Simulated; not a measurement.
# Zr started on a Si site and Zr started on a Si site, 4.43 Å apart on the ideal sites in α-quartz SiO2, 72 atoms, charge 0

All numbers come from an electronic-structure code (PAW, plane waves, no spin–orbit coupling) at the single k point (¼, ¼, ¼) without its symmetry partners. The atoms were relaxed with PBEsol in a fixed cell; other functionals are single points on those atoms unless said otherwise. The valence top and gap of the host come from its small cell on a dense mesh, with the band extrema sought between the mesh points, lined up by the mean potential, PBEsol gap 5.72 eV, HSE06 gap 7.67 eV.

Relaxed structure:

```
Si Zr O
1.0
     9.90164    0.00000    0.00000
    -4.95082    8.57507    0.00000
     0.00000    0.00000   10.88588
Si Zr O
22 2 48
Direct
  0.24026 0.00794 0.17408
  0.21485 0.97497 0.68344
  0.24123 0.50393 0.16822
  0.23742 0.51737 0.67229
  0.72646 0.00136 0.16009
  0.74031 0.01128 0.66407
  0.73685 0.50292 0.16082
  0.00978 0.22530 0.31926
  0.00281 0.24095 0.83292
  0.99828 0.73872 0.33366
  0.99119 0.71579 0.84741
  0.52817 0.23352 0.32948
  0.47293 0.20588 0.83700
  0.49579 0.74512 0.33173
  0.50528 0.74984 0.83472
  0.26433 0.26669 0.00573
  0.27471 0.77547 0.00650
  0.26087 0.77155 0.50247
  0.76100 0.26843 0.99243
  0.78622 0.26089 0.48322
  0.76002 0.76344 0.99837
  0.76387 0.78084 0.49416
  0.71515 0.47927 0.65697
  0.28593 0.26436 0.50967
  0.20640 0.13808 0.11461
  0.18321 0.11252 0.64030
  0.22070 0.64374 0.11287
  0.20093 0.64603 0.61407
  0.70153 0.13674 0.09957
  0.71415 0.14686 0.60342
  0.69625 0.62994 0.10430
  0.69155 0.65117 0.60167
  0.37152 0.07818 0.28256
  0.33753 0.03055 0.79875
  0.36617 0.57482 0.28040
  0.36180 0.58885 0.78359
  0.86472 0.06992 0.26164
  0.87108 0.07944 0.77145
  0.86913 0.58061 0.26666
  0.85321 0.54871 0.79974
  0.49039 0.30300 0.45195
  0.42079 0.28183 0.94584
  0.42308 0.80082 0.44162
  0.43920 0.81264 0.94439
  0.94927 0.27587 0.44048
  0.92409 0.29821 0.93540
  0.92317 0.79526 0.44043
  0.92608 0.79179 0.94745
  0.14760 0.19606 0.36709
  0.13163 0.21175 0.90018
  0.12975 0.70869 0.39532
  0.13594 0.70525 0.90541
  0.66342 0.19358 0.36797
  0.62950 0.20724 0.88411
  0.63933 0.72783 0.38294
  0.63480 0.70930 0.88641
  0.07506 0.36599 0.21883
  0.07817 0.37228 0.72594
  0.07718 0.87434 0.23094
  0.05191 0.82650 0.72596
  0.58033 0.36123 0.22035
  0.51079 0.31278 0.71429
  0.56178 0.87364 0.22178
  0.57807 0.87796 0.72464
  0.30512 0.43438 0.06226
  0.30974 0.46000 0.56481
  0.29984 0.93591 0.06691
  0.28711 0.93330 0.56321
  0.79513 0.43247 0.05205
  0.81784 0.43006 0.52647
  0.78096 0.92388 0.05391
  0.80060 0.94605 0.55246
```

Chemical potentials μ are those of reference phases of the elements at zero temperature by the same functional (the usual solids, diamond for C, grey Sn, and the molecules H2, N2, O2, F2, Cl2, Br2 and S8).

| functional | E(defect) − E(host) − Σ nμ + q·E_VBM (eV) | monopole (eV) | alignment (eV) | formation energy at E_F = VBM (eV) | moment (μB) | wall time, shared host |
| --- | --- | --- | --- | --- | --- | --- |
| PBEsol | -1.23 | 0.00 | 0.00 | -1.23 | 0 (no spin) | 15 s on NVIDIA H100 (relaxation) |
| HSE06 | -1.38 | 0.00 | 0.00 | -1.38 | 0 (no spin) | 26 s on NVIDIA H100 |

HSE06 one-electron levels near the gap (the ten most localised at most), from the host's valence top:

```csv
level (eV),spin,filling,atoms sharing it,element of the atom with most weight
-0.19,both,2.00,37.7,spread
-0.18,both,2.00,37.8,spread
-0.13,both,2.00,29.7,spread
-0.11,both,2.00,37.1,spread
-0.08,both,2.00,32.0,spread
0.00,both,2.00,31.6,spread
0.02,both,2.00,36.9,spread
0.07,both,2.00,28.1,spread
0.08,both,2.00,26.9,spread
7.89,both,0.00,4.6,Zr
```

All elements are taken at their own reference at once; growth conditions shift these energies, within the limits that competing phases set.

The runs had no spin; a d shell or close levels can favour a state with a moment.

One k point and a cell of this size can leave errors of several tenths of an eV in such numbers.
